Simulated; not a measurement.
Method: DFT PBE, scalar-relativistic, plane waves, PAW. Settings: cutoff 420 eV, Γ-centred meshes spaced at most about 0.3 Å⁻¹, and about 0.25 Å⁻¹ or finer for metals (2π included), Gaussian smearing. No spin polarisation.

These are static total energies at zero pressure.

Two forms of LiBe₂ were relaxed alike.

A.

```cif
data_structure
_symmetry_space_group_name_H-M 'P-6m2'
_symmetry_Int_Tables_number 187
_cell_length_a 3.8557
_cell_length_b 3.8557
_cell_length_c 2.1875
_cell_angle_alpha 90.000
_cell_angle_beta 90.000
_cell_angle_gamma 120.000
_cell_volume 28.16
loop_
_atom_site_label
_atom_site_type_symbol
_atom_site_symmetry_multiplicity
_atom_site_Wyckoff_symbol
_atom_site_fract_x
_atom_site_fract_y
_atom_site_fract_z
_atom_site_occupancy
Li1 Li 1 f 0.66667 0.33333 0.50000 1
Be1 Be 1 a 0.00000 0.00000 0.00000 1
Be2 Be 1 d 0.33333 0.66667 0.50000 1
```

B.

```cif
data_structure
_symmetry_space_group_name_H-M 'P-3m1'
_symmetry_Int_Tables_number 164
_cell_length_a 3.8439
_cell_length_b 3.8439
_cell_length_c 2.1986
_cell_angle_alpha 90.000
_cell_angle_beta 90.000
_cell_angle_gamma 120.000
_cell_volume 28.13
loop_
_atom_site_label
_atom_site_type_symbol
_atom_site_symmetry_multiplicity
_atom_site_Wyckoff_symbol
_atom_site_fract_x
_atom_site_fract_y
_atom_site_fract_z
_atom_site_occupancy
Li1 Li 1 a 0.00000 0.00000 0.00000 1
Be1 Be 2 d 0.66667 0.33333 0.70984 1
```

Question: Which form is favoured at zero pressure, and by what margin per atom?

Answer: B is lower, by 11 meV/atom. A has space group P-6m2 (No. 187), 9.4 Å³/atom and no gap on its mesh; B has Li and Be ordered on bcc sites, space group P-3m1 (No. 164), 9.4 Å³/atom and no gap. Counting all near atoms (those within 1.25 times the shortest distance at each site; a plus sign parts nearer from farther groups; a slash parts the counts of unlike sites), A has Li 5+6, Be 5+6/2+12 and B has Li 8+6, Be 14. Even the lower one lies +0.13 eV/atom against the reference forms of the elements (uncorrected), so neither is stable at this level. In A, Li has 2 Li at 2.19 Å, 3 Be at 2.23 Å and 6 Be at 2.48 Å; Be on its first site is surrounded by 2 Be at 2.19 Å, 6 Be at 2.48 Å and 6 Li at 2.48 Å; Be on its second site has 2 Be at 2.19 Å, 3 Li at 2.23 Å and 6 Be at 2.48 Å. In B, around Li lie 2 Li at 2.20 Å, 6 Be at 2.31 Å and 6 Be at 2.71 Å; Be has 2 Be at 2.20 Å, 3 Li at 2.31 Å, 3 Be at 2.40 Å, 3 Be at 2.56 Å and 3 Li at 2.71 Å. Both come from invented guesses. Shaken at random and relaxed again, B came back. The lowest form computed isn't among them: it has the cubic Laves (C15) type, space group Fd-3m (No. 227), 10.1 Å³/atom and lies 38 meV/atom below the best shown.

The k mesh leaves some 4 meV/atom of noise in the energy of each metallic cell. Cells without such a test can be saddle points. Some candidate types were left out of the draw beforehand, so a known form may be missing.
